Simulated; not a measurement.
A crystal relaxed with r2SCAN has space group Imm2 (No. 44) and a = 3.894 Å, b = 11.809 Å, c = 5.625 Å.

```json
{"atom": "B", "site": "4d", "x": "0.5000", "y": "0.1715", "z": "0.5019"}
{"atom": "Sb", "site": "4d", "x": "0.0000", "y": "0.1836", "z": "0.2735"}
{"atom": "Xx", "site": "2a", "x": "0.0000", "y": "0.0000", "z": "0.0016"}
{"atom": "Sb", "site": "2b", "x": "0.5000", "y": "0.0000", "z": "0.6976"}
```

The r2SCAN gap is indirect, 0.41 eV (Γ to G₀–X (0.51 of the way from G₀)), below the direct gap of 0.74 eV at G₀–X (0.80 of the way from G₀). With HSE06 the valence top lies at Γ and the conduction bottom at G₀–X (0.51 of the way from G₀), 0.78 eV higher; the smallest vertical gap, at G₀–X (0.80 of the way from G₀), is 1.11 eV. With PBE the valence top lies at Γ and the conduction bottom at G₀–X (0.50 of the way from G₀), 0.26 eV higher; the smallest vertical gap, at G₀–X (0.80 of the way from G₀), is 0.56 eV. Meshes: r2SCAN 8×8×8, HSE06 4×4×4, PBE 8×8×8.

Question: Which element is Xx?
A. Tl
B. In
C. Al
D. Ga

Answer: C. Xx is Al: AlB2Sb3 as one 6-atom ordering (Imm2) on the zincblende lattice. Around B lie 4 Sb at 2.29–2.34 Å; around Sb lie 3 B at 2.29–2.34 Å and 1 Al at 2.65 Å; around Al lie 4 Sb at 2.59–2.65 Å; around Sb lie 2 B at 2.31 Å and 2 Al at 2.59 Å.

These are computed values for a spin-unpolarised cell that may be hypothetical; none is a measurement.

No spin-orbit coupling is included; it can move band edges with weight on the heavy atoms by tenths of an eV.

Where an edge lies off the special points, it is a point of the mesh or the k point where a search put PBE's edge or least direct gap, reused for the other functionals, whose own edges may lie a little apart.

Time and hardware: 6 timed runs behind this (inputs of 6 atoms) took 28 s to 5.9 min of wall time each (median 2.2 min), on 4 threads of Intel Xeon at 2.5 GHz (Skylake/Cascade Lake). Among them: PBE band structure, 28 s; r2SCAN single point, 36 s; PBE relaxation, 1.9 min; r2SCAN relaxation, 2.5 min; HSE06 single point, 5.6 min. The times give a sense of scale, and aren't a controlled comparison. The hosts were shared with other jobs. The program was a development build.
